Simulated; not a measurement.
**Two states of LiCuO2**

```
Cu O Li
1.0
     1.43204    2.48036    0.00000
    -2.86407    3.30715    4.97093
     1.43204    0.82679    4.97093
Cu O Li
2 4 2
Direct
  0.25000 0.25000 0.25000
  0.75000 0.75000 0.75000
  0.13730 0.62090 0.10450
  0.63730 0.12090 0.60450
  0.36270 0.87910 0.39550
  0.86270 0.37910 0.89550
  0.00000 0.00000 0.00000
  0.50000 0.50000 0.50000
```

Method: r2SCAN, with U_eff = 4.96 eV on Cu d (all-electron-ortho-atomic projectors); PAW, plane waves to 500 eV, 6×6×6 Γ-centred mesh, fermi-dirac occupations (width 0.1 eV), atoms fixed.

State A: Cu1 up, Cu2 down (collinear spin). State B: Cu1 up, Cu2 up, O3 up, O4 up, O5 up, O6 up (collinear spin).

Compare the two self-consistent states.

State B is lower by 27.1 meV an atom at zero smearing.

```tsv
state	free energy (meV/atom)	largest moment in a small sphere (μB)	net moment (μB/cell)	gap on mesh (eV)	pressure (GPa)	largest force (eV/Å)
A	27.0	0.99	0.00	0.97	-2.8	0.08
B	0.0	0.97	4.00	0.96	-2.5	0.01
```

Origin: a known structure type with other elements, at an estimated volume, so it need not be a known compound.

Of two timed runs behind this (inputs of 8 atoms), the shorter took 4.1 min of wall time and the longer 4.3 min, on one thread (processor not recorded). The program was a development build.
